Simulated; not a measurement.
**RaF2 (fluorite): other levels of theory at one geometry**

An exercise on one series of results from a longer session: the logs are not shown, and one member is left open.

Method: DFT at several levels, plane waves, PAW.

1 further run of the same task is left out (it didn't finish).

### The starting structure

Symmetry: Fm-3m, No. 225, cubic system. The conventional cell has a = 6.442 Å, b = 6.442 Å, c = 6.442 Å, α = 90.00°, β = 90.00°, γ = 90.00°. Around Ra (site symmetry m-3m) lie 8 F at 2.79 Å. F (site symmetry -43m) has 4 Ra at 2.79 Å as nearest neighbours.

Structure file:

```cif
data_structure
_symmetry_space_group_name_H-M 'P 1'
_symmetry_Int_Tables_number 1
_cell_length_a 4.5553
_cell_length_b 4.5553
_cell_length_c 4.5553
_cell_angle_alpha 60.000
_cell_angle_beta 60.000
_cell_angle_gamma 60.000
_cell_volume 66.84
loop_
_atom_site_label
_atom_site_type_symbol
_atom_site_fract_x
_atom_site_fract_y
_atom_site_fract_z
_atom_site_occupancy
Ra1 Ra 0.00000 0.00000 0.00000 1
F1 F 0.25000 0.25000 0.25000 1
F2 F 0.75000 0.75000 0.75000 1
```

An earlier run at PBE left this cell at 22.280 Å³/atom and 0.01 GPa (10×10×10 mesh), gap on the mesh 5.95 eV.

Levels to run: PBE+SOC; r²SCAN; PBEsol; LDA. Hardware: 2 threads of an x86-64 CPU, shared host.

Set-up of the first run:

The input, input.yaml:

```yaml
crystal:
  lattice:
    - [0.0, 3.2210957254, 3.2210957254]
    - [3.2210957254, 0.0, 3.2210957254]
    - [3.2210957254, 3.2210957254, 0.0]
  atoms:
    - { symbol: Ra, position: [0.0, 0.0, 0.0] }
    - { symbol: F, position: [0.25, 0.25, 0.25] }
    - { symbol: F, position: [0.75, 0.75, 0.75] }
basis:
  ecutwfc: 600
  ecutrho_ratio: 5
kpoints:
  mp_grid: { grid: [10, 10, 10] }
hamiltonian:
  xc: pbe
scf:
  occupations: { method: gaussian, width: 0.05 }
output:
  forces: true
  stress: true
  eigenvalues: true
  populations: true
  dos: { projected: true, de: 0.02 }
magnetization:
  noncollinear: true
  spin_orbit: true
```

Run with:

```
> dft run input.yaml --threads 2 --pin off --max-ram 2662MiB --backend cpu --events-out ev --progress --plain --runs-dir out
```

Steps of the session up to this table: PBE+SOC; r²SCAN; PBEsol; LDA.

One of the session's tables, all rows but one given; the rest of the session is left out.

```
  level  gap on the mesh (eV)  pressure (GPa)
    PBE                  5.95             0.0
    LDA                     ?               ?
 PBEsol                  5.84            -2.6
PBE+SOC                  5.80            -0.1
 r²SCAN                  6.54            -1.3
```

Estimate the missing values for LDA.

The run gave: gap on the mesh (eV): 5.61; pressure (GPa): -5.0. In the column «gap on the mesh (eV)» it is the lowest.

The pressure runs from -5.0 GPa (LDA) to 0.0 GPa (PBE); a negative pressure means that level wants a smaller cell, a positive one a larger cell. The gap is widest with r²SCAN (6.54 eV) and narrowest with LDA (5.61 eV). Total energies of different levels have different zeros and can't be compared.

Wall time of the runs with 3 atoms in the input: LDA single point, 12 s; PBEsol single point, 12 s; r2SCAN single point, 21 s; PBE single point, 36 s; PBE single point with spin-orbit coupling, 68 s. They ran on 2 threads (processor not recorded). The times give a sense of scale, and aren't a controlled comparison. The program was a development build.
